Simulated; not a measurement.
Relaxation: KNiO2

Launch command:

```bash
dft run input.yaml --threads 2 --pin off --max-ram 4096MiB --backend cpu --events-out ev --progress --plain --runs-dir out
```

input.yaml:

```yaml
crystal:
  lattice:
    - [3.920494, -0.016929, 0.027357]
    - [-0.016929, 3.833947, 0.02643]
    - [0.056766, 0.054844, 7.660098]
  atoms:
    - { symbol: O, position: [0.73618, 0.254859, 0.001612], spin: 0.0 }
    - { symbol: O, position: [0.249142, 0.721528, 0.992652], spin: 0.0 }
    - { symbol: K, position: [0.21684, 0.262485, 0.651168], spin: 0.0 }
    - { symbol: K, position: [0.748045, 0.745237, 0.343161], spin: 0.0 }
    - { symbol: Ni, position: [0.245348, 0.226759, 0.073741], spin: 2.0 }
    - { symbol: Ni, position: [0.777764, 0.781704, 0.927559], spin: -2.0 }
    - { symbol: O, position: [0.224586, 0.249453, 0.331821], spin: 0.0 }
    - { symbol: O, position: [0.752033, 0.740345, 0.693303], spin: 0.0 }
kpoints:
  mp_grid: { grid: [5, 5, 3], shift: [0.5, 0.5, 0.0] }
magnetization:
  spin_polarized: true
scf:
  occupations: { method: fermi_dirac, width: 0.012 }
  lower_state_search: "off"
hamiltonian:
  pseudopotentials: { kind: paw }
  xc: pbe
  hubbard:
    projectors: all-electron-ortho-atomic
    sites: [{ species: Ni, l: d, u_eff: 4.55 }]
basis:
  ecutwfc: 420
  fft_grid_basis: typed
relax:
  max_steps: 80
  cell: { p_target: 0.0 }
  f_tol: 0.03
output:
  forces: true
  stress: true
  eigenvalues: true
  bader: false
  populations: true
  elf: true
  write_potential: true
  volumetric_format: npy
  dos:
    e_range: [-12, 8]
    de: 0.05
    projected: { site_lists: { K: [K], Ni: [Ni], O: [O] } }
checkpoint:
  read: saved_state
```

Origin of the cell: a cell with some sites substituted, so it need not be a known compound.

The saved state is a converged single point of the same cell, with its larger moments on Ni5 up, Ni6 down, O7 up, O8 down.

Steps («new basis» is an SCF on plane waves selected anew at the same cell):

```json
{"step": "1", "ΔF (meV/atom)": "0.0", "max force component (eV/Å)": "1.358", "P (GPa)": "2.89", "volume (Å³)": "115.12", "SCF iterations": "19", "step was": "accepted"}
{"step": "2", "ΔF (meV/atom)": "-41.8", "max force component (eV/Å)": "0.773", "P (GPa)": "0.05", "volume (Å³)": "119.85", "SCF iterations": "21", "step was": "accepted"}
{"step": "3", "ΔF (meV/atom)": "-57.6", "max force component (eV/Å)": "0.097", "P (GPa)": "0.88", "volume (Å³)": "118.02", "SCF iterations": "19", "step was": "accepted"}
{"step": "4", "ΔF (meV/atom)": "-57.6", "max force component (eV/Å)": "0.053", "P (GPa)": "-0.26", "volume (Å³)": "119.77", "SCF iterations": "15", "step was": "accepted"}
{"step": "5", "ΔF (meV/atom)": "-58.0", "max force component (eV/Å)": "0.016", "P (GPa)": "0.00", "volume (Å³)": "119.31", "SCF iterations": "15", "step was": "accepted"}
{"step": "6", "ΔF (meV/atom)": "-60.5", "max force component (eV/Å)": "0.016", "P (GPa)": "0.26", "volume (Å³)": "119.31", "SCF iterations": "20", "step was": "new basis"}
{"step": "7", "ΔF (meV/atom)": "-60.4", "max force component (eV/Å)": "0.011", "P (GPa)": "-0.03", "volume (Å³)": "120.09", "SCF iterations": "11", "step was": "accepted"}
{"step": "8", "ΔF (meV/atom)": "-60.4", "max force component (eV/Å)": "0.007", "P (GPa)": "0.01", "volume (Å³)": "120.03", "SCF iterations": "11", "step was": "accepted"}
{"step": "9", "ΔF (meV/atom)": "-60.7", "max force component (eV/Å)": "0.007", "P (GPa)": "0.01", "volume (Å³)": "120.03", "SCF iterations": "15", "step was": "new basis"}
{"step": "10", "ΔF (meV/atom)": "-60.7", "max force component (eV/Å)": "0.001", "P (GPa)": "-0.01", "volume (Å³)": "120.06", "SCF iterations": "12", "step was": "accepted"}
{"step": "11", "ΔF (meV/atom)": "-60.7", "max force component (eV/Å)": "0.001", "P (GPa)": "-0.01", "volume (Å³)": "120.06", "SCF iterations": "9", "step was": "new basis"}
```

The starting structure.

Space group P1 (No. 1); the run's cell has a = 3.921 Å, b = 3.834 Å, c = 7.661 Å, α = 89.20°, β = 89.18°, γ = 90.50°. Shortest distances: Ni–O 1.81 Å, K–O 2.45 Å, O–O 2.63 Å, Ni–Ni 2.75 Å, K–Ni 3.19 Å, K–K 3.53 Å.

The relaxed structure.

Space group Pmmn (No. 59); the run's cell has a = 3.925 Å, b = 3.797 Å, c = 8.056 Å, α = 90.00°, β = 90.00°, γ = 90.00°. Shortest distances: Ni–O 1.87 Å, O–O 2.73 Å, K–O 2.74 Å, Ni–Ni 3.02 Å, K–Ni 3.38 Å.

```xyz
8
Lattice="3.9255 0.0003 0.0000 -0.0003 3.7965 0.0005 0.0005 -0.0003 8.0561" Properties=species:S:1:pos:R:3 pbc="T T T"
O     2.9195    0.9410    0.0772
O     0.9571    2.8388    8.0096
K     0.9571    0.9408    5.3292
K     2.9194    2.8390    2.7577
Ni    0.9567    0.9407    0.6558
Ni    2.9199    2.8390    7.4310
O     0.9568    0.9405    2.5220
O     2.9198    2.8393    5.5647
```

| Item | Value |
| --- | --- |
| Free energy lowered by | 60.7 meV/atom |
| Volume change | 4.29 % |
| Final pressure | -0.01 GPa |
| Relaxation steps listed | 11 |
| Gap on the mesh | none (metal) |
| Site moments at the end (small spheres, which read low) | Ni5 +1.6, Ni6 -1.6, O7 +0.5, O8 -0.5 μB |
| Total moment | 0.00 μB |

Caveats: the k mesh is coarse if the cell is a metal; the magnetic state was chosen at the start cell and may not be the lowest after relaxing.

Time: 7.3 min on 2 threads of Arm Neoverse V2 (shared host), peak memory 0.67 GiB, from a saved density.
